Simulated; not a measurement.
**TaNO under strain — ¹⁴N nuclear quadrupole resonance**

Cell: an entry of the Crystallography Open Database (COD), relaxed with PBE at fixed cell and then changed (z stretched by 1 %, ions relaxed).

```
Ta N O
1.0
     4.99000    0.00000    0.00000
     0.00000    5.05000    0.00000
    -0.88509    0.00000    5.17536
Ta N O
4 4 4
Direct
  0.29380 0.04588 0.21637
  0.70620 0.54588 0.28363
  0.70620 0.95412 0.78363
  0.29380 0.45412 0.71637
  0.44333 0.75586 0.47821
  0.55667 0.25586 0.02179
  0.55667 0.24414 0.52179
  0.44333 0.74414 0.97821
  0.06174 0.32404 0.34862
  0.93826 0.82404 0.15138
  0.93826 0.67596 0.65138
  0.06174 0.17596 0.84862
```

Atoms are numbered from 1 in the order listed; like atoms form one site, named after its first atom.

The numbers come from a DFT calculation (PBE, plane waves and PAW, scalar-relativistic, 420 eV cutoff, Γ-centred 6×6×6 k-points, Fermi–Dirac smearing 0.02 eV).

¹⁴N: I = 1, Q = 20.44 mb (year-2017 value). Static lattice, zero field.

(1) The simulated lines lie at 0.112, 0.366, 0.478 MHz. What are |C_Q|, η and |V_zz| at N?

## Answers

(1) For I = 1 the lines are ν± = (3/4)|C_Q|(1 ± η/3) and ν₀ = |C_Q|η/2. Here |C_Q| = 0.563 MHz, η = 0.40 and |V_zz| = 1.14 × 10²¹ V/m². The calculation gives V_zz positive; the lines don't show the sign. The site has 4 Ta at 2.06–2.18 Å.

Without spin–orbit coupling the gradients at and beside Ta can be off by some per cent, at some sites by more.

The relaxation (6 steps) took 45 s of wall time (2.8 min of CPU time) and 0.88 GiB at its peak, on 4 threads of Arm Neoverse V1 (aarch64; 8 cores open to the job, memory cap 8.0 GiB, no GPU), a shared host with a load of 0.5 a core.
